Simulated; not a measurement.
The following input was run with an electronic-structure code.

```yaml
crystal:
  lattice:
    - [3.64159, 0.0, 0.0]
    - [-1.820795, 3.1537094502, 0.0]
    - [0.0, 0.0, 32.0]
  atoms:
    - { symbol: B, position: [0.3333333333, 0.6666666667, 0.5116145833] }
    - { symbol: Sb, position: [0.6666666667, 0.3333333333, 0.4883854167] }
    - { symbol: H, position: [0.3333333333, 0.6666666667, 0.5475520833] }
    - { symbol: H, position: [0.6666666667, 0.3333333333, 0.4352604167] }
  periodic: [true, true, false]
basis:
  ecutwfc: 420
kpoints:
  mp_grid: { grid: [6, 6, 1] }
hamiltonian:
  xc: pbe
  dispersion: d3bj
scf:
  occupations: { method: gaussian, width: 0.1 }
output:
  forces: true
  stress: true
  eigenvalues: true
relax:
  adjacent_minimum: "off"
  f_tol: 0.05
  max_steps: 80
  cell: { stress_2d_tol: 0.02 }
```

It can be run as
```bash
dft run input.yaml --threads 1 --pin off --backend cpu --events-out ev --progress --plain --runs-dir out  # memory cap (--max-ram) not shown
```

These are results of DFT PBE+D3(BJ), scalar-relativistic, plane waves, PAW, not measurements.

Part of what the program printed, abridged (iterations and final results):

```
SCF iter   1: F=—  HF=-6671.772454 eV  |F-HF|=—  |Δ(HF+E_count)|=         —  Δρ=2.42e-3  dr2=2.16e-1  ethr=1.77e-3  ⟨swp⟩=10.0  Hψ=841  notcnv=0
SCF iter   2: F=—  HF=-6671.818911 eV  |F-HF|=—  |Δ(HF+E_count)|=   4.65e-2  Δρ=4.45e-3  dr2=4.81e-1  ethr=1.08e-3  ⟨swp⟩=5.3  Hψ=318  notcnv=0
SCF iter   3: F=—  HF=-6671.739530 eV  |F-HF|=—  |Δ(HF+E_count)|=   7.94e-2  Δρ=1.53e-3  dr2=3.39e-2  ethr=1.08e-3  ⟨swp⟩=4.3  Hψ=285  notcnv=0
SCF iter   4: F=—  HF=-6671.734554 eV  |F-HF|=—  |Δ(HF+E_count)|=   4.98e-3  Δρ=3.17e-4  dr2=4.71e-4  ethr=1.69e-4  ⟨swp⟩=3.0  Hψ=185  notcnv=0
SCF iter   5: F=—  HF=-6671.734908 eV  |F-HF|=—  |Δ(HF+E_count)|=   3.55e-4  Δρ=1.00e-4  dr2=3.00e-5  ethr=2.35e-6  ⟨swp⟩=3.1  Hψ=197  notcnv=0
SCF iter   6: F=—  HF=-6671.734964 eV  |F-HF|=—  |Δ(HF+E_count)|=   5.56e-5  Δρ=2.86e-5  dr2=3.65e-6  ethr=1.50e-7  ⟨swp⟩=2.9  Hψ=188  notcnv=0
SCF iter   7: F=—  HF=-6671.734969 eV  |F-HF|=—  |Δ(HF+E_count)|=   4.60e-6  Δρ=7.87e-6  dr2=2.65e-7  ethr=1.83e-8  ⟨swp⟩=3.3  Hψ=167  notcnv=0
SCF iter   8: F=-6671.734969 eV  HF=-6671.734969 eV  |F-HF|=1.29e-8  |Δ(HF+E_count)|=   1.96e-7  Δρ=4.03e-6  dr2=5.24e-8  ethr=5.00e-10  ⟨swp⟩=16.4  Hψ=739  notcnv=0
SCF iter   9: F=-6671.734969 eV  HF=-6671.734969 eV  |F-HF|=7.33e-9  |Δ(HF+E_count)|=   4.44e-9  Δρ=9.97e-7  dr2=2.56e-9  ethr=2.62e-10  ⟨swp⟩=5.1  Hψ=461  notcnv=0
SCF iter  10: F=-6671.734969 eV  HF=-6671.734969 eV  |F-HF|=2.03e-10  |Δ(HF+E_count)|=   8.30e-9  Δρ=1.01e-7  dr2=3.35e-11  ethr=1.28e-11  ⟨swp⟩=4.1  Hψ=415  notcnv=0
SCF 1 converged in 10 iterations: F = -6671.734969 eV  dr2 = 3.35e-11
relax step   1: F+E_penalty+E_count = -6671.73496879 eV  Δ(F+E_penalty+E_count) = +0.000e0 eV  max|allowed force component| = 1.978e0 eV/Å  Δτ_max = 0.0000 Å  P = +1.773 N/m  Ω = 367.505 Å³  fix = [c, alpha, beta]  reactions: c +0.000 N/m (10 SCF iters, dr2 threshold 1.00e-7 eV, accepted)
Crystal: 4 atoms, lattice volume = 388.357 Å³
Basis set: ecut = 420 eV, 7619 PW (Γ), exchange–correlation on 50×50×432 points (8 copies of the dense FFT grid, shifted against one another)
Initial density: handed on by an earlier stage of this run
Initial wavefunctions: those handed on with the density
SCF iter   1: F=—  HF=-6671.818976 eV  |F-HF|=—  |Δ(HF+E_count)|=         —  Δρ=5.09e-3  dr2=1.86e-1  ethr=9.28e-4  ⟨swp⟩=1.1  Hψ=865  notcnv=0
SCF iter   2: F=—  HF=-6671.834952 eV  |F-HF|=—  |Δ(HF+E_count)|=   1.60e-2  Δρ=3.91e-3  dr2=2.72e-1  ethr=9.28e-4  ⟨swp⟩=6.0  Hψ=410  notcnv=0
SCF iter   3: F=—  HF=-6671.782649 eV  |F-HF|=—  |Δ(HF+E_count)|=   5.23e-2  Δρ=1.97e-3  dr2=7.74e-3  ethr=9.28e-4  ⟨swp⟩=4.3  Hψ=280  notcnv=0
SCF iter   4: F=—  HF=-6671.781873 eV  |F-HF|=—  |Δ(HF+E_count)|=   7.75e-4  Δρ=2.80e-4  dr2=2.90e-4  ethr=3.87e-5  ⟨swp⟩=2.1  Hψ=176  notcnv=0
SCF iter   5: F=—  HF=-6671.781910 eV  |F-HF|=—  |Δ(HF+E_count)|=   3.70e-5  Δρ=7.09e-5  dr2=1.29e-5  ethr=1.45e-6  ⟨swp⟩=3.1  Hψ=187  notcnv=0
SCF iter   6: F=—  HF=-6671.781914 eV  |F-HF|=—  |Δ(HF+E_count)|=   3.95e-6  Δρ=2.26e-5  dr2=2.18e-6  ethr=6.47e-8  ⟨swp⟩=2.9  Hψ=184  notcnv=0
SCF iter   7: F=-6671.781915 eV  HF=-6671.781915 eV  |F-HF|=4.83e-8  |Δ(HF+E_count)|=   1.62e-7  Δρ=6.80e-6  dr2=1.25e-7  ethr=2.00e-9  ⟨swp⟩=13.7  Hψ=692  notcnv=0
SCF iter   8: F=-6671.781915 eV  HF=-6671.781915 eV  |F-HF|=1.71e-10  |Δ(HF+E_count)|=   9.85e-8  Δρ=1.10e-6  dr2=4.16e-9  ethr=6.27e-10  ⟨swp⟩=4.3  Hψ=389  notcnv=0
SCF iter   9: F=-6671.781915 eV  HF=-6671.781915 eV  |F-HF|=6.37e-12  |Δ(HF+E_count)|=   1.82e-9  Δρ=1.76e-7  dr2=1.53e-10  ethr=2.08e-11  ⟨swp⟩=2.1  Hψ=340  notcnv=0
the search or the solves at the SCF's close seem to have found levels that the self-consistency loop had missed (the run counts 1). By its estimate they hold under 1e-12 electrons; where the run keeps them, the occupations were computed again with them
SCF 2 converged in 9 iterations: F = -6671.781915 eV  dr2 = 1.53e-10
relax step   2: F+E_penalty+E_count = -6671.78191463 eV  Δ(F+E_penalty+E_count) = -4.695e-2 eV  max|allowed force component| = 8.759e-1 eV/Å  Δτ_max = 0.1106 Å  P = +0.354 N/m  Ω = 388.357 Å³  energy of the carried Pulay correction = -2.795e-3 eV  fix = [c, alpha, beta]  reactions: c +0.000 N/m (9 SCF iters, dr2 threshold 4.00e-7 eV, accepted)
Crystal: 4 atoms, lattice volume = 386.090 Å³
Basis set: ecut = 420 eV, 7571 PW (Γ), exchange–correlation on 50×50×432 points (8 copies of the dense FFT grid, shifted against one another)
SCF iter   1: F=—  HF=-6671.847459 eV  |F-HF|=—  |Δ(HF+E_count)|=         —  Δρ=3.34e-3  dr2=4.78e-2  ethr=2.58e-4  ⟨swp⟩=1.4  Hψ=758  notcnv=0
SCF iter   2: F=—  HF=-6671.840907 eV  |F-HF|=—  |Δ(HF+E_count)|=   6.55e-3  Δρ=1.67e-3  dr2=3.04e-2  ethr=2.39e-4  ⟨swp⟩=4.7  Hψ=279  notcnv=0
SCF iter   3: F=—  HF=-6671.836588 eV  |F-HF|=—  |Δ(HF+E_count)|=   4.32e-3  Δρ=9.06e-4  dr2=7.80e-3  ethr=1.52e-4  ⟨swp⟩=3.4  Hψ=210  notcnv=0  defer=1
SCF iter   4: F=—  HF=-6671.835337 eV  |F-HF|=—  |Δ(HF+E_count)|=   1.25e-3  Δρ=4.76e-4  dr2=8.04e-4  ethr=3.90e-5  ⟨swp⟩=2.3  Hψ=147  notcnv=0
SCF iter   5: F=—  HF=-6671.835260 eV  |F-HF|=—  |Δ(HF+E_count)|=   7.71e-5  Δρ=1.21e-4  dr2=3.22e-5  ethr=4.02e-6  ⟨swp⟩=2.3  Hψ=148  notcnv=0
SCF iter   6: F=—  HF=-6671.835286 eV  |F-HF|=—  |Δ(HF+E_count)|=   2.62e-5  Δρ=2.45e-5  dr2=1.01e-6  ethr=1.61e-7  ⟨swp⟩=2.4  Hψ=162  notcnv=0
SCF iter   7: F=-6671.835287 eV  HF=-6671.835288 eV  |F-HF|=7.19e-8  |Δ(HF+E_count)|=   1.02e-6  Δρ=4.77e-6  dr2=1.03e-7  ethr=2.00e-9  ⟨swp⟩=14.6  Hψ=696  notcnv=0
SCF 3 converged in 7 iterations: F = -6671.835287 eV  dr2 = 1.03e-7
relax step   3: F+E_penalty+E_count = -6671.83528744 eV  Δ(F+E_penalty+E_count) = -5.337e-2 eV  max|allowed force component| = 5.461e-2 eV/Å  Δτ_max = 0.0709 Å  P = -0.022 N/m  Ω = 386.090 Å³  energy of the carried Pulay correction = -2.499e-3 eV  fix = [c, alpha, beta]  reactions: c  0.000 N/m (7 SCF iters, dr2 threshold 4.00e-7 eV, accepted)
Crystal: 4 atoms, lattice volume = 385.889 Å³
SCF iter   1: F=—  HF=-6671.835447 eV  |F-HF|=—  |Δ(HF+E_count)|=         —  Δρ=1.35e-4  dr2=8.01e-5  ethr=4.05e-7  ⟨swp⟩=2.9  Hψ=674  notcnv=0
SCF iter   2: F=—  HF=-6671.835427 eV  |F-HF|=—  |Δ(HF+E_count)|=   1.92e-5  Δρ=7.27e-5  dr2=4.55e-5  ethr=4.00e-7  ⟨swp⟩=2.3  Hψ=130  notcnv=0
SCF iter   3: F=—  HF=-6671.835424 eV  |F-HF|=—  |Δ(HF+E_count)|=   3.70e-6  Δρ=3.84e-5  dr2=2.06e-5  ethr=2.28e-7  ⟨swp⟩=3.4  Hψ=196  notcnv=0
SCF iter   4: F=—  HF=-6671.835421 eV  |F-HF|=—  |Δ(HF+E_count)|=   2.87e-6  Δρ=2.01e-5  dr2=2.84e-6  ethr=1.03e-7  ⟨swp⟩=1.4  Hψ=103  notcnv=0
SCF iter   5: F=-6671.835421 eV  HF=-6671.835421 eV  |F-HF|=4.27e-9  |Δ(HF+E_count)|=   1.50e-7  Δρ=5.70e-6  dr2=1.21e-7  ethr=9.32e-10  ⟨swp⟩=10.0  Hψ=631  notcnv=0
SCF 4 converged in 5 iterations: F = -6671.835421 eV  dr2 = 1.21e-7
relax step   4: F+E_penalty+E_count = -6671.83542057 eV  Δ(F+E_penalty+E_count) = -1.331e-4 eV  max|allowed force component| = 2.433e-2 eV/Å  Δτ_max = 0.0041 Å  P = -0.002 N/m  Ω = 385.889 Å³  energy of the carried Pulay correction = -2.472e-3 eV  fix = [c, alpha, beta]  reactions: c  0.000 N/m (5 SCF iters, dr2 threshold 1.86e-7 eV, accepted)
Initial wavefunctions: pseudopotential atomic-orbital guess (no wavefunctions were taken with the density)
SCF iter   1: F=—  HF=-6671.836441 eV  |F-HF|=—  |Δ(HF+E_count)|=         —  Δρ=8.54e-5  dr2=1.65e-6  ethr=1.74e-6  ⟨swp⟩=4.6  Hψ=1173  notcnv=0
SCF iter   2: F=—  HF=-6671.837528 eV  |F-HF|=—  |Δ(HF+E_count)|=   1.09e-3  Δρ=4.29e-5  dr2=5.14e-7  ethr=8.25e-9  ⟨swp⟩=3.4  Hψ=205  notcnv=0
SCF iter   3: F=—  HF=-6671.838003 eV  |F-HF|=—  |Δ(HF+E_count)|=   4.76e-4  Δρ=1.27e-5  dr2=1.25e-6  ethr=2.57e-9  ⟨swp⟩=2.6  Hψ=186  notcnv=0  recentre
SCF iter   4: F=—  HF=-6671.838062 eV  |F-HF|=—  |Δ(HF+E_count)|=   5.92e-5  Δρ=2.42e-6  dr2=2.93e-8  ethr=2.57e-9  ⟨swp⟩=3.7  Hψ=201  notcnv=0
SCF iter   5: F=—  HF=-6671.838066 eV  |F-HF|=—  |Δ(HF+E_count)|=   4.08e-6  Δρ=6.91e-7  dr2=8.15e-10  ethr=1.47e-10  ⟨swp⟩=2.6  Hψ=152  notcnv=0
SCF iter   6: F=—  HF=-6671.838067 eV  |F-HF|=—  |Δ(HF+E_count)|=   2.86e-7  Δρ=1.32e-7  dr2=2.99e-11  ethr=4.08e-12  ⟨swp⟩=3.4  Hψ=197  notcnv=0
SCF iter   7: F=—  HF=-6671.838067 eV  |F-HF|=—  |Δ(HF+E_count)|=   4.08e-9  Δρ=3.85e-8  dr2=4.04e-12  ethr=1.00e-12  ⟨swp⟩=20.0  Hψ=752  notcnv=0
SCF iter   8: F=-6671.838067 eV  HF=-6671.838067 eV  |F-HF|=3.30e-9  |Δ(HF+E_count)|=   1.50e-8  Δρ=1.30e-8  dr2=6.60e-13  ethr=1.00e-12  ⟨swp⟩=8.1  Hψ=503  notcnv=0
SCF iter   9: F=-6671.838067 eV  HF=-6671.838067 eV  |F-HF|=1.16e-10  |Δ(HF+E_count)|=   3.18e-9  Δρ=2.25e-9  dr2=1.98e-14  ethr=1.00e-12  ⟨swp⟩=5.7  Hψ=444  notcnv=0
SCF 5 converged in 9 iterations: F = -6671.838067 eV  dr2 = 1.98e-14
SCF converged after 9 iterations
an eigenvalue changed by more than its tolerance at an iteration that met the thresholds in force, so the SCF went on 1 time: the last check found none over its tolerance
Free energy (F): -6671.838067 eV
Harris-Foulkes:  -6671.838067 eV  (|F-HF|=1.16e-10)
Internal energy: -6671.838067 eV  (E = F + TS)
E sigma→0 (E₀):  -6671.838067 eV
Fermi energy:    -3.451789 eV
--- Per-component energies (eV) ---
  E_band       = -430.859768
  E_kinetic    = 281.682634
  E_local      = -23085.269222  (includes V_loc(G=0)·N_el)
  E_nonlocal   = 379.690582
  E_hartree    = 11326.554705
  E_xc         = -187.282808
  E_vxc        = -155.948327  (∫ρ·V_xc dr)
  E_paw        = -4658.276753  (= ΣΔE_a)
  E_vpaw       = -504.122393  (= ΣTr[D̂ρ^β])
  E_aug_tail   = -0.002444  (compensation charges beyond the density's cutoff)
  E_ewald      = 9271.452093
  E_disp       = -0.386853  (pairwise vdW)
  E_smearing   =  0.000000  (= −TS)
--- Forces (eV/Å), atoms counted from 1 ---
  atom   1  B      0.00000000     0.00000000     0.00801864
  atom   2  Sb     0.00000000     0.00000000     0.02382375
  atom   3  H      0.00000000     0.00000000    -0.00825094
  atom   4  H      0.00000000     0.00000000    -0.02359150
--- 2D stress c σ (N/m, compression-positive) ---
        0.014205       0.000000       0.000000
        0.000000       0.014205       0.000000
        0.000000       0.000000       0.000000
  P = ½ c Tr σ = 0.0142 N/m
--- Band table (eV; the first three rows and the last of 7) ---
  k-point 0: bands = ["-33.3361", "-33.2621", "-33.2621", "-33.2178", "-33.2178", "-16.5600", "-11.1595", "-7.3040", "-4.7939", "-4.7939", "-2.1123 (-2.1123°)", "-1.0696 (-1.0697°)", "-0.3790", "-0.0696"]
  k-point 1: bands = ["-33.3321", "-33.2644", "-33.2618", "-33.2180", "-33.2112", "-16.2243", "-11.0289", "-7.3866", "-6.6937", "-5.4295", "-1.5035 (-1.5035°)", "-0.8157 (-0.8157°)", "-0.1613", "0.4020"]
  k-point 2: bands = ["-33.3246", "-33.2691", "-33.2619", "-33.2179", "-33.1971", "-15.2835", "-11.2048", "-8.7733", "-7.4515", "-6.3132", "-2.0028", "-0.6503", "0.5606", "0.9613"]
  k-point 6: bands = ["-33.3174", "-33.2685", "-33.2665", "-33.2065", "-33.1991", "-13.9178", "-12.1894", "-8.8549", "-8.3252", "-7.8675", "-0.4347", "-0.3785", "1.0143", "1.9745"]
  ° read free of the cell's end (the report's vacuum.weakly_bound_levels)
--- Relaxed structure (4 steps of the walk, 4 accepted, 1 SCFs on fresh bases) ---
  F+E_penalty+E_count = -6671.83806662 eV   max|allowed force component| = 2.382e-2 eV/Å   (the final SCF, on the basis selected at the relaxed cell)
  cell:  # Å, volume = 385.8890 Å³
    - [3.73156406, 0.0, -2.10165640e-129]
    - [-1.86578203, 3.23162927, -5.36902030e-129]
    - [-1.84680332e-128, -6.51407986e-128, 32.0]
  atoms:
    - { symbol: B, position: [0.33333333, 0.66666666, 0.50958899] }
    - { symbol: Sb, position: [0.66666666, 0.33333333, 0.48973539] }
    - { symbol: H, position: [0.33333333, 0.66666666, 0.54731813] }
    - { symbol: H, position: [0.66666666, 0.33333333, 0.43616997] }
```

The relaxation met its thresholds.

The k mesh is coarse.

The PBE+D3(BJ) cell relaxation behind this (4 atoms in its input) needed 34 s of wall time on one thread (processor not recorded). The program was a development build.
